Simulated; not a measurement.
# Charge transition levels of Co started on a Ga site in wurtzite GaN

Supercell of 96 atoms (a = 9.548 Å, b = 11.025 Å, c = 10.371 Å, α = 90.00°, β = 90.00°, γ = 90.00°), the single k point (¼, ¼, ¼) without its symmetry partners, the program with PAW and plane waves, without spin–orbit coupling. Each charge state was relaxed with PBEsol; other functionals are single points on PBEsol atoms; where several starts ran, each row takes the lowest. The valence top and gap of the host come from its small cell on a dense mesh, with the band extrema sought between the mesh points, lined up by the mean potential. Energies hold the monopole and alignment terms (assumed dielectric constant 9.5) and put the Fermi level at the host's valence top.

PBEsol (host gap 1.87 eV):

| charge | energy less that of q = +1 (eV) | moment (μB) | nearest atoms to the placed atom or the middle of the vacant sites (Å) |
| --- | --- | --- | --- |
| +1 | 0.000 | 1.0 | N 1.84, N 1.85, N 1.87, N 1.88 |
| −1* | 1.666 | 3.0 | N 1.98, N 1.98, N 1.99, N 1.99 |

Task: Where do the PBEsol transition levels lie? A level (q/q′) is [E(q′) − E(q)]/(q − q′).

Result: Among the charges computed, from the valence top: (+1/−1) at 0.83 eV (with a starred state), across charges that are missing here (it is a level only if those are never the lowest).

r²SCAN (host gap 2.35 eV):

```csv
charge,energy less that of q = +1 (eV),moment (μB),nearest atoms to the placed atom or the middle of the vacant sites (Å)
+1,0.000,1.0,"N 1.84, N 1.85, N 1.87, N 1.88"
−1,1.300,3.0,"N 1.98, N 1.98, N 1.99, N 1.99"
```

Task: Where do the r²SCAN transition levels lie? A level (q/q′) is [E(q′) − E(q)]/(q − q′).

Result: Among the charges computed, from the valence top: (+1/−1) at 0.65 eV, across charges that are missing here (it is a level only if those are never the lowest).

* the charge sits partly or wholly in a band of the host, so this cell can't place a level with this state, and a match or miss with it says little.

Semilocal functionals tend to spread a hole or an electron that a hybrid traps.

By PBEsol the host's top filled band at this k point lies 0.13 eV below the valence top and its lowest empty band 1.00 eV above the conduction edge. A charge in those bands shifts the levels by as much, and the point-charge term doesn't apply to it.

The moments fit a simple ligand-field picture. Formally, Co on the Ga site is d⁵ in the +1 state and d⁷ in the −1 state, and in a near-tetrahedral field 1.0 and 3.0 μB correspond to e⁴t₂¹ and e⁴t₂³. The two added electrons would thus enter t₂ orbitals with parallel spins. These orbitals are σ-antibonding towards N, which explains why the Co–N distances grow from 1.84–1.88 Å to 1.98–1.99 Å. The low-spin +1 state is unusual for a tetrahedral d⁵ ion and suggests strong Co–N covalency, with the hole probably shared with the ligands, so the formal Co(IV) label shouldn't be taken literally.

The r²SCAN crossing at 0.65 eV, low in the gap, is the mean of the single-electron donor and acceptor levels. If the effective repulsion between the added electrons is positive, as is usual for a d shell, the donor level lies below this value and the acceptor level above it, with neutral Co(III) stable between them. The calculation doesn't determine their separation, and therefore supports neither negative-U behaviour nor a specific acceptor depth.

Wall time of the runs, where recorded: PBEsol single point (4 runs, 2 to 96 atoms), 2 to 21 s each on 2 to 8 threads, plus one NVIDIA GB300 GPU for one of the runs; PBEsol relaxation (2 runs, 96 atoms), 7.8 to 12 s each on one NVIDIA GB200 GPU, with 8 threads; r2SCAN single point (6 runs, 2 to 96 atoms), 2.1 to 43 s each on 2 to 8 threads, plus one NVIDIA GB200 or GB300 GPU for 3 of the runs. They ran on 2 to 8 threads of Arm Neoverse V2 (where recorded), plus one NVIDIA GB200 or GB300 GPU for 6 of the runs. Each time covers all that its run computed. Some machines were shared, and the program was a development build.
